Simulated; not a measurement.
**Relaxing Ir3Se**

Level of theory: DFT PBE, scalar-relativistic, plane waves, PAW.

Ir3Se was placed on the Cu3Au (L1_2) structure type (Pm-3m, No. 221), with Se in place of Au, Ir in place of Cu, at a guessed volume.

The final relaxation ran on this input, with the default PAW datasets:

```yaml
crystal:
  lattice:
    - [3.9370492205, 0.0, 0.0]
    - [0.0, 3.9370492205, 0.0]
    - [0.0, 0.0, 3.9370492205]
  atoms:
    - { symbol: Ir, position: [0.0, 0.5, 0.5] }
    - { symbol: Ir, position: [0.5, 0.0, 0.5] }
    - { symbol: Ir, position: [0.5, 0.5, 0.0] }
    - { symbol: Se, position: [0.0, 0.0, 0.0] }
basis:
  ecutwfc: 420
kpoints:
  mp_grid: { grid: [12, 12, 12] }
hamiltonian:
  xc: pbe
scf:
  occupations: { method: gaussian, width: 0.1 }
output:
  forces: true
  stress: true
  eigenvalues: true
relax:
  adjacent_minimum: "off"
  f_tol: 0.01
  max_steps: 80
  cell: { stress_tol: 0.05 }
```

Launched as:

```bash
dft run input.yaml --threads 1 --pin off --max-ram 2560MiB --backend cpu --events-out ev --progress --plain --runs-dir out
```

It took 46 s on 1 thread of Arm Neoverse V2, on a shared host, peak memory 0.44 GiB.

End of the output:

```
SCF converged after 7 iterations
Free energy (F): -41272.695030 eV
Harris-Foulkes:  -41272.695030 eV  (|F-HF|=2.18e-11)
Internal energy: -41272.684909 eV  (E = F + TS)
E sigma→0 (E₀):  -41272.689969 eV
Entropy (-TS):   -0.010121 eV (-2.530 meV/atom)
Fermi energy:    22.106340 eV
--- Per-component energies (eV) ---
  E_band       = -608.299005
  E_kinetic    = 1988.652106
  E_local      = -5218.697275  (includes V_loc(G=0)·N_el)
  E_nonlocal   = -369.480420
  E_hartree    = 2236.837634
  E_xc         = -907.104504
  E_vxc        = -997.174991  (∫ρ·V_xc dr)
  E_paw        = -29586.327595  (= ΣΔE_a)
  E_vpaw       = -485.273314  (= ΣTr[D̂ρ^β])
  E_aug_tail   = -0.000380  (compensation charges beyond the density's cutoff)
  E_ewald      = -9416.564475
  E_smearing   = -0.010121  (= −TS)
  E_closure    = 0.000000  (closes the sum)
  Σ components = -41272.695030   (vs F -41272.695030, Δ=0.00e0)
--- Forces (eV/Å), atoms counted from 1 ---
  atom   1  Ir     0.00000000     0.00000000     0.00000000
  atom   2  Ir     0.00000000     0.00000000     0.00000000
  atom   3  Ir     0.00000000     0.00000000     0.00000000
  atom   4  Se     0.00000000     0.00000000     0.00000000
  max |Σ_I F_I| component: 1.95e-29 eV/Å
--- Stress (GPa, compression-positive) ---
       -0.000722       0.000000       0.000000
        0.000000      -0.000722       0.000000
        0.000000       0.000000      -0.000722
  P = ⅓ Tr σ = -0.0007 GPa (-0.007 kbar)
--- Relaxed structure (3 steps of the walk, 2 accepted, 1 SCFs on fresh bases) ---
  F+E_penalty+E_count = -41272.69502956 eV   max|allowed force component| = 5.654e-30 eV/Å   (the final SCF, on the basis selected at the relaxed cell)
  cell:  # Å, volume = 60.9486 Å³
    - [3.935391, 0.000000, 0.000000]
    - [0.000000, 3.935391, 0.0]
    - [0.0, 0.0, 3.935391]
  atoms:
    - { symbol: Ir, position: [0.000000, 0.5, 0.5] }
    - { symbol: Ir, position: [0.5, 0.000000, 0.5] }
    - { symbol: Ir, position: [0.5, 0.5, 0.000000] }
    - { symbol: Se, position: [0.000000, 0.000000, 0.000000] }
```

Total energies depend on the potentials used, so only differences within one code and one set of settings carry meaning.

The result has space group Pm-3m (No. 221). Ir is coordinated by 4 Se at 2.78 Å and 8 Ir at 2.78 Å; Se is coordinated by 12 Ir at 2.78 Å.

Against the elements it lies at 0.58 eV/atom. Formation energies are uncorrected and refer to the elements' standard structures at the same level.

For metals, differences of a few meV/atom aren't resolved. Spin–orbit coupling is left out.

Symmetry constrained the relaxation, so the result can be a saddle point.